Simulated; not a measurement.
## Cd2TeO (ordering on zincblende): the band gap by level of theory

All numbers come from a plane-wave code. The cell comes from a prototype generator: it can be a known phase or a hypothetical one. No magnetic order is allowed.

The cell is Cd2TeO as one 4-atom ordering (P-4m2) on the zincblende lattice; cell and atoms were relaxed with r2SCAN. It is tetragonal, P-4m2 (No. 115); a = 4.205 Å, c = 5.401 Å in the conventional setting, 23.88 Å³ an atom. O is surrounded by 4 Cd at 2.27 Å; Cd is surrounded by 2 O at 2.27 Å and 2 Te at 2.79 Å; Te is surrounded by 4 Cd at 2.79 Å.

```cif
data_structure
_symmetry_space_group_name_H-M 'P 1'
_symmetry_Int_Tables_number 1
_cell_length_a 4.2051
_cell_length_b 4.2051
_cell_length_c 5.4007
_cell_angle_alpha 90.000
_cell_angle_beta 90.000
_cell_angle_gamma 90.000
_cell_volume 95.50
loop_
_atom_site_label
_atom_site_type_symbol
_atom_site_fract_x
_atom_site_fract_y
_atom_site_fract_z
_atom_site_occupancy
O1 O 0.00000 0.00000 0.00000 1
Cd1 Cd 0.00000 0.50000 0.83989 1
Te1 Te 0.50000 0.50000 0.50000 1
Cd2 Cd 0.50000 0.00000 0.16011 1
```

Relaxed lattice by functional, symmetry kept:
```json
{"functional": "PBE", "k mesh": "6×6×4", "a (Å)": "4.206", "c (Å)": "5.628", "volume (Å³/atom)": "24.88"}
{"functional": "r2SCAN", "k mesh": "6×6×4", "a (Å)": "4.205", "c (Å)": "5.401", "volume (Å³/atom)": "23.88"}
```

On this one geometry the levels give:
```tsv
level	k mesh	gap (eV)	kind	edges	least direct gap (eV)	rough cost
PBE	6×6×6	none (overlap 0.17)	–	–	–	30 core-seconds
PBE+SOC	6×6×6	0.01	indirect	Γ–Z (0.33) → Γ–Z (0.20)	0.15	70 core-seconds
r2SCAN	6×6×6	none (overlap 0.17)	–	–	–	40 core-seconds
```
All runs use a smearing of 0.02 eV.
Wave cutoffs: 420 eV, 500 eV (r2SCAN).
Points off the special ones are mesh points or PBE's searched band edges, reused at the other levels.
Costs come from shared machines and give only the order; PBE's includes the band path.

With r2SCAN the bands overlap by 0.17 eV (counted from 1, band 31 peaks at R and band 32 bottoms out at Γ): no gap. The PBE+SOC gap is indirect, 0.01 eV (Γ–Z (0.33 of the way from Γ) to Γ–Z (0.20 of the way from Γ)), below the direct gap of 0.15 eV at Γ–Z (0.20 of the way from Γ). (This is within a few times the smearing of 0.02 eV, so the filling near the edges can be smeared.)

The levels disagree on the kind of gap: indirect with PBE+SOC; no gap with PBE, r2SCAN.

Only the levels marked +SOC include spin-orbit coupling.

Where bands overlap the cell is a metal at that level, and these k meshes limit energies, forces and stress. Overlaps of a few tenths of an eV in semilocal functionals can be an artefact that a hybrid or GW lifts.
